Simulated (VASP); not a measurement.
Wanted: the native input for a VASP 6.6.1 run.

- Task: single point
- Functional: PBEsol
- Potentials or basis: VASP PAW PBE potentials, release 64 (C, Si, H)
- Cutoff: 450 eV
- k mesh: 8 × 8 × 1
- Occupations: gaussian, width 0.05 eV
- Spin: no spin polarisation
- Further INCAR settings: ALGO = Normal; EDIFF = 1e-06

The structure of Si2HC2 lies in POSCAR:

```
Si2HC2
1.0
    3.0800000000      0.0000000000      0.0000000000
   -1.5400000000      2.6673580000      0.0000000000
    0.0000000000      0.0000000000     23.7900000000
C Si H
4 4 2
Direct
    1.0000000000      1.0000000000      0.3207920000
    0.3333330000      0.6666670000      0.4250820000
    0.6666670000      0.3333330000      0.5313270000
    0.3333330000      0.6666670000      0.6370710000
    0.3333330000      0.6666670000      0.3457160000
    0.6666670000      0.3333330000      0.4517000000
    0.3333330000      0.6666670000      0.5576380000
    0.0000000000      0.0000000000      0.6629990000
    0.0000000000      0.0000000000      0.7397610298
    0.0000000000      0.0000000000      0.2741110000
```

One way to write it, as run:

INCAR

```
  ALGO = Normal
  EDIFF = 1E-6
  ENCUT = 450
  GGA = PS
  ISIF = 2
  ISMEAR = 0
  LASPH = T
  LCHARG = F
  LREAL = F
  LWAVE = F
  NELM = 60
  PREC = Accurate
  SIGMA = 0.05
```

KPOINTS

```
k-points
0
Gamma
  8 8 1
```

Potentials or basis: VASP PAW PBE potentials, release 64 (C, Si, H).

The run is started by

```sh
$ cat potpaw_PBE.64/C/POTCAR potpaw_PBE.64/Si/POTCAR potpaw_PBE.64/H/POTCAR > POTCAR
$ mpirun -np 1 vasp_std > vasp.out
```

Results of the run:

| Quantity | Value |
| --- | --- |
| Largest force | 2.659 eV/Å |
| Band gap on the k mesh | 2.44 eV, indirect (least direct gap 3.64 eV) |

Caveat: the PAW data sets were made with another functional, which shifts forces and pressure a little.

It took 41 s on 1 thread of Intel(R) Xeon(R) 6975P-C (Granite Rapids), on a shared host, peak memory 0.3 GiB.
